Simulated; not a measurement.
Level of theory: DFT PBE, scalar-relativistic, plane waves, PAW. All cells share a 420 eV cutoff and Γ-centred k meshes spaced about 0.3 Å⁻¹ or finer (0.25 for metals, 2π included). No spin polarisation.

A search over trial structures of Si₃Se₂ gave this relaxed cell.

```
CELL_PARAMETERS angstrom
-1.87272 1.87272 9.59278
1.87272 -1.87272 9.59278
1.87272 1.87272 -9.59278
ATOMIC_POSITIONS crystal
Si 0.42772 0.92772 0.50000
Si 0.07228 0.57228 0.50000
Si 0.00000 0.00000 0.00000
Se 0.35271 0.35271 0.00000
Se 0.64729 0.64729 0.00000
```

Question: Is this structure dynamically stable?

Answer: As far as tested, yes. The phonons at Γ show no imaginary mode. (Phonon run: 12×12×12 k mesh, Gaussian smearing of 0.10 eV.) After random moves of the atoms it relaxes back. Other q points weren't tested. The optical modes at Γ run from 60 to 514 cm⁻¹. Around Si on a site of symmetry 2mm lie 2 Si at 2.33 Å and 2 Se at 2.36 Å; around Si on a site of symmetry -4m2 lie 4 Si at 2.33 Å; Se is surrounded by 2 Si at 2.36 Å.

No dispersion correction is applied, so the spacing and binding between layers, chains or molecules are poorly described. Phonons of metals hang on the k mesh and the smearing.

Wall-clock times, where recorded: PBE cell relaxation (5 atoms), 3.5 min on one thread; PBE phonon run, 43 min on 3 threads. They ran on Intel Xeon at 2.5 GHz (Skylake/Cascade Lake). Each time covers all that its run computed. The hosts were shared, and the program was a development build.
